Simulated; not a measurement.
Input

```yaml
crystal:
  lattice:
    - [5.0975503006, 0.0, 0.0]
    - [-2.5487751503, 4.4146080574, 0.0]
    - [0.0, 0.0, 2.9047723765]
  atoms:
    - { symbol: Hg, position: [0.0, 0.0, 0.0] }
    - { symbol: Hg, position: [0.3333333333, 0.6666666667, 0.5] }
    - { symbol: Hg, position: [0.6666666667, 0.3333333333, 0.5] }
hamiltonian:
  xc: lda
  pseudopotentials:
    kind: paw
    paw:
      Hg: "pseudopotentials/Hg.paw"
basis:
  ecutwfc: 420
  fft_grid_basis: typed
kpoints:
  mp_grid: { grid: [9, 9, 14], shift: [0, 0, 0] }
magnetization:
  spin_polarized: false
scf:
  occupations: { method: fermi_dirac, width: 0.1 }
output:
  stress: true
```

and its output:

```
Warning: the record states the generating functional pbe (its physics header spells it `PBE`), which answers neither for hamiltonian.xc's functional nor for the lda family's — results may be inconsistent (PPs are generated against a specific XC)
Engine: dft, aarch64-unknown-linux-gnu
Pseudopotentials: kind: paw
Pseudopotential: Hg, paw, valence charge 20, recommended cutoff 420 eV (normal) 
Functional definition: SPW92
  exchange = slater_x
  correlation = pw_c
Crystal: 3 atoms, lattice volume = 65.368 Å³
Basis set: ecut = 420 eV, 1287 PW (Γ)
Bands: 35, of which v1, the nominal top of the filled ones, is band 30 counted from 1 (29 counted from 0)
Symmetry: 24 space group operations
Space group: P6/mmm (ITA 191), of the structure as read, at distance tolerance 4.0e-5 Å
k-points: 96 of 1134
Non-local potential: Hg, projectors of the file, l = 0: 3, l = 1: 2, l = 2: 2, l = 3: 1
PAW form: soft (Blöchl's): semilocal exchange-correlation on the pseudo side does not see the compensation charge
PAW frozen core: Hg, regenerated for the run's functional, and the local potential with it (the file was generated under x = pbe(κ = 0.804, μ = 0.2195149727645171), c = pbe(β = 0.06672455060314922))
PAW one-centre angular grid: Hg, 590 points (default); XC on 64 Gauss nodes
Initial density: superposition of atomic densities (neutral atoms: chi_scale 0, normalization atom), corrected by the library's trained network
Initial wavefunctions: pseudopotential atomic-orbital guess
Functional: x = slater, c = lda
SCF iter   1: F=—  HF=-40567.208796 eV  |F-HF|=—  |Δ(HF+E_count)|=         —  Δρ=5.83e-3  dr2=1.16e-2  ethr=1.77e-3  ⟨swp⟩=5.8  Hψ=11657  notcnv=0
SCF iter   2: F=—  HF=-40567.207068 eV  |F-HF|=—  |Δ(HF+E_count)|=   1.73e-3  Δρ=2.92e-3  dr2=2.29e-3  ethr=1.94e-5  ⟨swp⟩=2.0  Hψ=5458  notcnv=0
SCF iter   3: F=—  HF=-40567.206446 eV  |F-HF|=—  |Δ(HF+E_count)|=   6.22e-4  Δρ=6.43e-4  dr2=1.57e-4  ethr=3.82e-6  ⟨swp⟩=2.1  Hψ=4801  notcnv=0
SCF iter   4: F=—  HF=-40567.206423 eV  |F-HF|=—  |Δ(HF+E_count)|=   2.35e-5  Δρ=1.07e-4  dr2=1.26e-5  ethr=2.62e-7  ⟨swp⟩=2.0  Hψ=3729  notcnv=0
SCF iter   5: F=—  HF=-40567.206424 eV  |F-HF|=—  |Δ(HF+E_count)|=   1.38e-6  Δρ=2.57e-5  dr2=8.30e-7  ethr=2.10e-8  ⟨swp⟩=2.2  Hψ=5186  notcnv=0
SCF iter   6: F=-40567.206424 eV  HF=-40567.206424 eV  |F-HF|=3.72e-8  |Δ(HF+E_count)|=   2.51e-7  Δρ=8.11e-6  dr2=6.39e-8  ethr=1.67e-10  ⟨swp⟩=4.6  Hψ=11404  notcnv=0
SCF 1 converged in 6 iterations: F = -40567.206424 eV  dr2 = 6.39e-8
SCF converged after 6 iterations
Free energy (F): -40567.206424 eV
Harris-Foulkes:  -40567.206424 eV  (|F-HF|=3.72e-8)
Internal energy: -40567.179360 eV  (E = F + TS)
E sigma→0 (E₀):  -40567.192892 eV
Entropy (-TS):   -0.027064 eV (-9.021 meV/atom)
Fermi energy:    16.115545 eV
--- Per-component energies (eV) ---
  E_band       = -1095.512275
  E_kinetic    = 1817.326643
  E_local      = -7147.262135  (includes V_loc(G=0)·N_el)
  E_nonlocal   = 240.092116
  E_hartree    = 3064.482473
  E_xc         = -659.431233
  E_vxc        = -789.303470  (∫ρ·V_xc dr)
  E_paw        = -28966.188609  (= ΣΔE_a)
  E_vpaw       = -1345.330063  (= ΣTr[D̂ρ^β])
  E_aug_tail   = 0.002560  (compensation charges beyond the density's cutoff)
  E_ewald      = -8917.929453
  E_core_change = 1.728278  (= ΣΔE_core)
  E_smearing   = -0.027064  (= −TS)
  E_closure    = 0.000000  (closes the sum)
  Σ components = -40567.206424   (vs F -40567.206424, Δ=0.00e0)
--- Stress (GPa, compression-positive) ---
        2.173102      -0.000000       0.000000
       -0.000000       2.173102       0.000000
        0.000000       0.000000       2.519298
  P = ⅓ Tr σ = 2.2885 GPa (22.885 kbar)
```

Run time: the run behind this (3 atoms in its input) took 4.6 s on 2 threads (processor not recorded). The program was a development build.
